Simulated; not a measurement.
Level of theory: DFT PBE, scalar-relativistic, plane waves, PAW. All cells share a 420 eV cutoff and Γ-centred k meshes spaced about 0.3 Å⁻¹ or finer (0.25 for metals, 2π included). No spin polarisation.

This relaxed Cs₂Bi₂B₃Ir₂ cell comes from a structure search over trial cells.

```
CELL_PARAMETERS angstrom
4.96474 0.00000 0.00000
-2.48237 4.29959 0.00000
0.00000 0.00000 14.40187
ATOMIC_POSITIONS crystal
Cs 0.66667 0.33333 0.32070
Cs 0.33333 0.66667 0.67930
B 0.00000 0.50000 0.00000
B 0.50000 0.00000 0.00000
B 0.50000 0.50000 0.00000
Bi 0.00000 0.00000 0.84101
Bi 0.00000 0.00000 0.15898
Ir 0.66667 0.33333 0.91032
Ir 0.33333 0.66667 0.08968
```

Question: Is it a true minimum?

Answer: As far as tested, yes. The phonons on a 2×2×1 q mesh of the computed 9-atom cell show no imaginary mode. (Phonon run: 6×6×2 k mesh, Gaussian smearing of 0.10 eV.) After random moves of the atoms it relaxes back. The optical modes at Γ run from 35 to 1063 cm⁻¹. Cs has 3 Bi at 3.69 Å, 3 Ir at 4.39 Å, 3 B at 4.84 Å and 6 Cs at 4.96 Å; around B lie 2 Ir at 1.93 Å, 4 B at 2.48 Å and 4 Bi at 3.38 Å; around Bi lie 3 Ir at 3.04 Å, 6 B at 3.38 Å and 3 Cs at 3.69 Å; around Ir lie 3 B at 1.93 Å and 3 Bi at 3.04 Å.

Spin–orbit coupling, which can matter for Bi and Ir, is left out. Phonons of metals hang on the k mesh and the smearing.

Wall times, where recorded: PBE cell relaxation (9 atoms), 60 s on one thread; PBE phonon run, 18 min on 3 threads. They ran on Intel Xeon at 2.5 GHz (Skylake/Cascade Lake). Launch command of the longer: `dft run input.yaml --threads 3 --pin off --max-ram 7680MiB --backend cpu --events-out ev --progress --plain --runs-dir out`. Each time covers all that its run computed. The hosts were shared, and the program was a development build.
